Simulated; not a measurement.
# Structure optimisation: silicon, hcp

Theory: DFT, RPBE, plane waves (420 eV) with PAW, scalar-relativistic. (PAW data from PBE, frozen cores regenerated.)

k-point mesh 13×13×7, Fermi-Dirac smearing 0.1 eV, no spin polarisation. Cell and atoms relax.

Starting structure:

```
CELL_PARAMETERS angstrom
2.76918 0.00000 0.00000
-1.38459 2.39818 0.00000
0.00000 0.00000 4.52207
ATOMIC_POSITIONS crystal
Si 0.33333 0.66667 0.25000
Si 0.66667 0.33333 0.75000
```

Q: What cell does the relaxation end in?

A: P6_3/mmc with a = 2.712 Å, c = 4.573 Å (c/a = 1.686); 14.57 Å³ per atom against 15.02 at the start (-3.0 %).

Q: How much energy does the relaxation gain?

A: 4.4 meV per atom.

The RPBE relaxation behind this (2 atoms in its input) took 4.8 s of wall time on 2 threads (processor not recorded). The program was a development build.
